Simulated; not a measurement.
Relaxed sheet of ZrS2 (a trial structure of the 1T type):

```yaml
crystal:
  lattice:
    - [3.64861, 0.00000, 0.00000]
    - [-1.82430, 3.15979, 0.00000]
    - [0.00000, 0.00000, 32.00000]
  periodic: [true, true, false]
  atoms:
    - { symbol: Zr, position: [0.00000, 0.00000, 0.50000] }
    - { symbol: S, position: [0.33333, 0.66667, 0.54559] }
    - { symbol: S, position: [0.66667, 0.33333, 0.45441] }
```

All numbers below come from DFT PBE+D3(BJ), scalar-relativistic, plane waves, PAW. Cutoff 420 eV; k points 12×12×1 on the computed 3-atom cell (Γ-centred); Gaussian smearing, width 0.02 eV; no spin polarisation. No periodic images along c.

Atoms relax at each strain; stress is positive in compression. Unstrained: gap 1.10 eV, thickness 2.918 Å.

Q: How does it respond to strain along x (y held) of -2, +2, +5 %?

A:
```tsv
strain (%)	ΔE (meV/cell)	σxx (N/m)	σyy (N/m)	gap	thickness (Å)
-2	11.5	1.64	0.29	0.90 eV	2.951
+2	11.0	-1.47	-0.27	1.16 eV	2.881
+5	64.1	-3.39	-0.70	1.24 eV	2.831
```

Run times: 4 of the runs behind this (inputs of 3 atoms) needed 32 to 99 s of wall time each, on one thread of Intel Xeon Platinum 8488C (Sapphire Rapids) or Intel Xeon at 2.7 GHz. The hosts were shared, so the times are rough. The program was a development build.
